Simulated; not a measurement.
Relaxed free-standing sheet of LaTeCl:

```
La Te Cl
1.0
     4.26822    0.00000    0.00000
    -2.13411    3.69639    0.00000
     0.00000    0.00000   32.00000
La Te Cl
1 1 1
Cartesian
  0.0000 0.0000 15.9602
  0.0000 2.4643 17.8477
  0.0000 2.4643 14.1921
```

The calculation used DFT PBE+D3(BJ), scalar-relativistic, plane waves, PAW. Settings: cutoff 420 eV, Γ-centred mesh 9×9×1 on the computed 3-atom cell, Gaussian smearing of 0.02 eV; no spin polarisation. No periodic images along c.

```yaml
Band_gap_on_the_sampled_k_points: 1.68 eV
Least_direct_gap: 1.81 eV
Ionisation_potential_from_the_Kohn-Sham_band_edge: 6.37 eV (top face), 5.57 eV (bottom face)
Electron_affinity_from_the_Kohn-Sham_band_edge: 4.69 eV (top face), 3.89 eV (bottom face)
Bader_charges_e: La1 1.65, Te2 -0.90, Cl3 -0.76
```

Path Γ–M–K–Γ, 16 steps a segment, one row in 4; levels in eV from the Fermi level, bands counted among those of the PAW valence electrons:

```tsv
k (1/Å)	point	band 15	band 16	band 17	band 18	band 19	band 20
0.000	Γ	-1.60	-0.84	-0.84	1.17	1.76	1.76
0.212		-1.60	-1.09	-0.85	1.23	1.73	1.74
0.425		-1.89	-1.22	-0.89	1.01	1.67	1.74
0.637		-2.24	-1.22	-0.92	0.90	1.64	1.72
0.850	M	-2.36	-1.26	-0.93	0.98	1.63	1.70
0.973		-2.33	-1.28	-0.98	0.96	1.62	1.70
1.095		-2.25	-1.34	-1.06	0.96	1.58	1.70
1.218		-2.17	-1.45	-1.12	1.00	1.53	1.70
1.341	K	-2.14	-1.50	-1.14	1.04	1.50	1.70
1.586		-2.18	-1.35	-1.05	0.88	1.59	1.70
1.831		-1.98	-1.23	-0.93	0.93	1.65	1.74
2.077		-1.61	-1.14	-0.86	1.22	1.71	1.74
2.322	Γ	-1.60	-0.84	-0.84	1.17	1.76	1.76
```

Spin-orbit coupling is left out, which matters for the bands of heavy elements. Empty f levels come out too low without a Hubbard U and can form the conduction band's edge or flat bands above it. The sheet is a generated trial structure of the 1H type, which may not exist.

The PBE+D3(BJ) single point behind this (3 atoms in its input) took 44 s on 2 threads of Intel Xeon Platinum 8259CL (Skylake/Cascade Lake), with a peak memory of 0.84 GiB. Launch command: `dft run input.yaml --threads 2 --pin off --max-ram 5632MiB --backend cpu --events-out ev --progress --plain --runs-dir out`. The host was shared, and the program was a development build.
